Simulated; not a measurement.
Theory: DFT PBE, scalar-relativistic, plane waves, PAW. All cells share a 420 eV cutoff and Γ-centred k meshes spaced at most about 0.3 Å⁻¹ (about 0.25 or finer for metals, 2π included). No spin polarisation.

Temperature and zero-point effects are left out.

Two forms of Li4In were relaxed alike.

A. Space group Im-3m (No. 229), cubic, a = 6.421 Å. Li has 2 In at 2.78 Å and 6 Li at 3.21 Å; around In lie 8 Li at 2.78 Å.

B. Space group R-3m (No. 166), trigonal, a = 4.735 Å, c = 14.251 Å. Li on its first site is surrounded by 7 Li at 2.73–2.94 Å, 1 In at 2.92 Å, 3 In at 3.29 Å and 3 Li at 3.40 Å; Li on its second site is surrounded by 5 Li at 2.73–2.94 Å, 3 In at 2.88 Å and 6 Li at 3.28–3.40 Å; In is surrounded by 8 Li at 2.88–2.92 Å and 6 Li at 3.29 Å.

Question: Which form is favoured at zero pressure, and by what margin per atom?

Answer: B is lower, by 280 meV/atom. A has space group Im-3m (No. 229), 26.5 Å³/atom and no gap on its mesh; B has Li and In ordered on bcc sites, space group R-3m (No. 166), 18.4 Å³/atom and no gap. Counting all near atoms (those within 1.25 times the shortest distance at each site; a plus sign parts nearer from farther groups), A has Li 2+6, In 8 and B has Li 8+6, In 8+6. The denser one is the lower, and pressure would at first widen the difference. Origin: A, invented; B, invented, then shaken at random and relaxed again. Shaken at random and relaxed again, A falls into B, 280 meV/atom lower, so it is a saddle point or a shallow minimum. Checks on B: no imaginary mode at Γ (other wave vectors untested).

Cells without such a test can be saddle points.
